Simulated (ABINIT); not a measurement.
TaTe, 2 atoms in the cell. Symmetry: Pm-3m, No. 221, cubic system. Conventional cell: a = 3.617 Å, b = 3.617 Å, c = 3.617 Å, α = 90.00°, β = 90.00°, γ = 90.00°. Ta (site symmetry m-3m) has 8 Te at 3.13 Å as nearest neighbours. Te (site symmetry m-3m) has 8 Ta at 3.13 Å as nearest neighbours. The cell was built by a generator and needn't be a form met in nature.

```yaml
Program: ABINIT 10.8.3 (patched build)
Task: positron lifetime
Functional: LDA
Potentials_or_basis: JTH PAW LDA v2.0
Cutoff: 435 eV
k_mesh: 5 × 5 × 5
Occupations: fermi-dirac, width 0.01 eV
Spin: no spin polarisation
Electron-positron_correlation: Boronski-Nieminen GGA
Fine-grid_cutoff: 870.764 eV
```

Potentials or basis: JTH PAW LDA v2.0.

Launch:

```sh
$ abinit run.abi > log 2>&1
```

Hardware: 1 thread of Intel(R) Xeon(R) 6975P-C (Granite Rapids) (shared host).

Question: Estimate the wall time of this run.

Answer: Wall time 4.6 s on 1 thread of Intel(R) Xeon(R) 6975P-C (Granite Rapids), on a shared host, peak memory 0.08 GiB. Counts: scf iterations 57, mpi ranks 1, k points 10, bands 14, plane waves 988.
